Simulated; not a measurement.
# What strain does to CsCaF3 (cubic perovskite)

CsCaF3 built on the cubic perovskite prototype, relaxed with r2SCAN in a plane-wave code. Space group Pm-3m (No. 221), cubic; conventional cell a = 4.516 Å, 18.42 Å³ an atom. Cs is surrounded by 12 F at 3.19 Å; Ca is surrounded by 6 F at 2.26 Å; F is surrounded by 2 Ca at 2.26 Å and 4 Cs at 3.19 Å.

The axes x, y and z are those of this cell:
```xyz
5
Lattice="4.5161 0.0000 0.0000 0.0000 4.5161 0.0000 0.0000 0.0000 4.5161" Properties=species:S:1:pos:R:3 pbc="T T T"
Cs    0.0000    0.0000    0.0000
Ca    2.2580    2.2580    2.2580
F     2.2580    2.2580    0.0000
F     2.2580    0.0000    2.2580
F     0.0000    2.2580    2.2580
```

Unstrained: PBE gives an indirect gap of 7.198 eV, from k = (0.458, -1/2, -1/2) to Γ; the least direct gap is 7.225 eV at Γ. r2SCAN gives an indirect gap of 8.051 eV, from R to Γ; the least direct gap is 8.070 eV at Γ. Least and direct gap differ so little that the kind isn't settled. HSE06 gives a direct gap of 9.243 eV at Γ. Meshes: PBE 6×6×6, r2SCAN 6×6×6, HSE06 4×4×4. Strains are changes of length per length. After each strain the atoms were relaxed again with r2SCAN within the symmetry that the strain leaves, so tilts or polar shifts that break it weren't tested; points keep the names that they have in the unstrained zone. The cell comes from a prototype generator: it can be a known phase or a hypothetical one. Spin polarisation is off.

Changes of the least gap in eV (an overlap counts as a negative gap):
```json
{"strain": "epitaxial +3.0 % in the xy plane, free normal strain -1.30 %", "volume change (%)": "+4.7", "space group": "P4/mmm", "PBE": "-0.325", "r2SCAN": "-0.346", "HSE06": "-0.339", "energy rise, r2SCAN (meV/atom)": "11.4"}
{"strain": "uniaxial -4.0 % along x", "volume change (%)": "-4.0", "space group": "P4/mmm", "PBE": "+0.224", "r2SCAN": "+0.232", "HSE06": "+0.207", "energy rise, r2SCAN (meV/atom)": "12.0"}
{"strain": "isotropic -1.0 % on every length", "volume change (%)": "-3.0", "space group": "Pm-3m", "PBE": "+0.204", "r2SCAN": "+0.214", "HSE06": "+0.190", "energy rise, r2SCAN (meV/atom)": "3.1"}
{"strain": "isotropic +2.0 % on every length", "volume change (%)": "+6.1", "space group": "Pm-3m", "PBE": "-0.379", "r2SCAN": "-0.404", "HSE06": "-0.392", "energy rise, r2SCAN (meV/atom)": "10.3"}
```

Epitaxial +3.0 % in the xy plane, free normal strain -1.30 %. HSE06: the gap goes from 9.243 to 8.904 eV (-0.339 eV); it turns from direct (Γ) to indirect (R → Γ); least and direct gap lie within 0.04 eV, so its kind isn't settled. Stress change with r2SCAN, compression positive: xx -3.16, yy -3.16, zz -0.03 GPa.

Uniaxial -4.0 % along x, other directions held. PBE: the gap goes from 7.198 to 7.422 eV (+0.224 eV); it turns from indirect ((0.458, -1/2, -1/2) → Γ) to direct (Γ); least and direct gap lie within 0.04 eV, so its kind isn't settled. r2SCAN: the gap goes from 8.051 to 8.283 eV (+0.232 eV); it turns from indirect (R → Γ) to direct (Γ); least and direct gap lie within 0.04 eV, so its kind isn't settled. HSE06: the gap goes from 9.243 to 9.450 eV (+0.207 eV). Stress change with r2SCAN, compression positive: xx +5.55, yy +1.21, zz +1.21 GPa.

Isotropic -1.0 % on every length. r2SCAN: the gap goes from 8.051 to 8.265 eV (+0.214 eV); it turns from indirect (R → Γ) to direct (Γ); least and direct gap lie within 0.04 eV, so its kind isn't settled. HSE06: the gap goes from 9.243 to 9.433 eV (+0.190 eV). Stress change with r2SCAN, compression positive: xx +1.78, yy +1.78, zz +1.78 GPa. For HSE06, dE_g/d ln V = -6.3 eV over this step.

Isotropic +2.0 % on every length. HSE06: the gap goes from 9.243 to 8.851 eV (-0.392 eV); it turns from direct (Γ) to indirect (R → Γ); least and direct gap lie within 0.04 eV, so its kind isn't settled. Stress change with r2SCAN, compression positive: xx -2.84, yy -2.84, zz -2.84 GPa.

Spin-orbit coupling is left out.

Coordinates of k points refer to the reciprocal vectors of the primitive cell of the runs.

The meshes of the hybrids are coarse, so their gaps aren't converged to the digits shown.

Wall times with 5 atoms in the input: PBE single point (5 runs), 1 to 1.7 s each; r2SCAN single point (5 runs), 2.6 to 4.5 s each; HSE06 single point (5 runs), 24 to 31 s each. They ran on 4 threads of Arm Neoverse V2. Launch command: `dft run input.yaml --threads 4 --pin off --max-ram 4608MiB --backend cpu --events-out ev --progress --plain --runs-dir out`. Each time covers all that its run computed. The hosts were shared, and the program was a development build.
